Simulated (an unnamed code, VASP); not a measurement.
# One calculation of ZrS2, two programs

```
Zr S
1.0
     3.54143    0.00000    0.00000
    -1.77072    3.06697    0.00000
     0.00000    0.00000   23.80280
Zr S
2 4
Direct
  0.00000 0.00000 0.25525
  0.66667 0.66667 0.52587
  0.33333 0.66667 0.32145
  0.33333 0.66667 0.18905
  0.33333 0.00000 0.59206
  0.33333 0.00000 0.45967
```

Alike in both runs: task single point; functional PBE; dispersion D3(BJ); k mesh 9 × 9 × 1; occupations gaussian, width 0.05 eV; no spin polarisation.

|  | VASP | unnamed code |
| --- | --- | --- |
| version | VASP 6.6.1 | unnamed code |
| potentials or method | VASP PAW PBE potentials, release 64 (Zr_sv, S) | scalar-relativistic, plane waves, PAW |
| plane-wave cutoff (eV) | 520 | 420 |
| valence electrons in the cell | 48 | 48 |

|  | VASP | unnamed code | unnamed code less VASP |
| --- | --- | --- | --- |
| gap on the k mesh at the Fermi level (eV) | 0.70 | 0.69 | -0.009 |
| least direct gap on the mesh (eV) | 0.99 | 0.98 | -0.012 |
| rms of the force components (eV/Å) | 0.026 | 0.026 | +0.0002 |

With one functional, cell and mesh, what is left measures potentials, basis and numerics.

How long it took:

|  | VASP | unnamed code |
| --- | --- | --- |
| wall time | not given | 35 s |
| run on | 1 core | 1 thread |
| processor | Intel Xeon Platinum 8488C (Sapphire Rapids) | Arm Neoverse V1 |
| launch command | `mpirun -np 1 vasp_std > vasp.out` | `dft run input.yaml --threads 1 --pin off --max-ram 3072MiB --backend cpu --events-out ev --progress --plain --runs-dir out` |

Each run was timed once on a shared host, so it is rough. A time includes anything else that the run computed. The unnamed code was a development build. These times show the scale of the cost.
